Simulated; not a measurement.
## One input, then a changed one: CsO2

First run: DFT, LDA, PAW with the program's default frozen-core files, scalar-relativistic.

Command: `dft run input.yaml --threads 1 --pin off --max-ram 3072MiB --backend cpu --events-out ev --progress --plain --runs-dir out` It took 19 s on 1 thread of Arm Neoverse V2, with other jobs on the host, peak memory 0.49 GiB.

```yaml
crystal:
  lattice:
    - [-1.8735097054, 1.8735097054, 3.2000290255]
    - [1.8735097054, -1.8735097054, 3.2000290255]
    - [1.8735097054, 1.8735097054, -3.2000290255]
  atoms:
    - { symbol: Cs, position: [0.0, 0.0, 0.0] }
    - { symbol: O, position: [0.6013191773, 0.6013191773, 0.0], spin: 1.0 }
    - { symbol: O, position: [0.3986808227, 0.3986808227, 0.0], spin: 1.0 }
magnetization:
  spin_polarized: true
kpoints:
  mp_grid: { grid: [12, 12, 12] }
  band_path:
    path:
      - [0.0, 0.0, 0.0]
      - [0.0, 0.0, 0.5]
      - [0.25, 0.25, 0.25]
      - [0.0, 0.5, 0.0]
      - [0.0, 0.0, 0.0]
      - [0.5, 0.5, -0.5]
      - [0.3356927476, 0.6643072524, -0.3356927476]
      - [-0.3356927476, 0.3356927476, 0.3356927476]
      - [0.0, 0.0, 0.0]
    npoints: 6
scf:
  occupations: { method: fermi_dirac, width: 0.05 }
hamiltonian:
  xc: lda
  pseudopotentials: { kind: paw }
output:
  forces: true
  stress: true
  eigenvalues: true
  efg: { contact_densities: true }
  populations: true
```

The base volume is that of a database entry, with shape and atoms relaxed on PAW files at held volume, so it needn't be at zero pressure; the structure needn't be the stable phase, at rest or compressed.

This run: volume at 0.65 of the series' base cell.

It converges in 9 SCF iterations at a pressure of 22.4 GPa, largest force 0.002 eV/Å, cell moment 1.00 μB, cutoff 420 eV.

The input is then changed:

```diff
-    - { symbol: O, position: [0.6013191773, 0.6013191773, 0.0], spin: 1.0 }
-    - { symbol: O, position: [0.3986808227, 0.3986808227, 0.0], spin: 1.0 }
+    - { symbol: O, position: [0.6013191773, 0.6013191773, 0.0], spin: 1.0, spin_axis: [0, 0, 1] }
+    - { symbol: O, position: [0.3986808227, 0.3986808227, 0.0], spin: 1.0, spin_axis: [0, 0, 1] }
 magnetization:
-  spin_polarized: true
+  noncollinear: true
+  spin_orbit: true
 kpoints:
   occupations: { method: fermi_dirac, width: 0.05 }
+  lower_state_search: standard
 hamiltonian:
   xc: lda
-  pseudopotentials: { kind: paw }
+  pseudopotentials: { kind: paw_fr }
 output:
```

Predict the outcome of the changed run.

It converges in 12 SCF iterations at a pressure of 22.3 GPa, largest force 0.016 eV/Å, cutoff 420 eV. More than one line changes, and not each need have an effect.
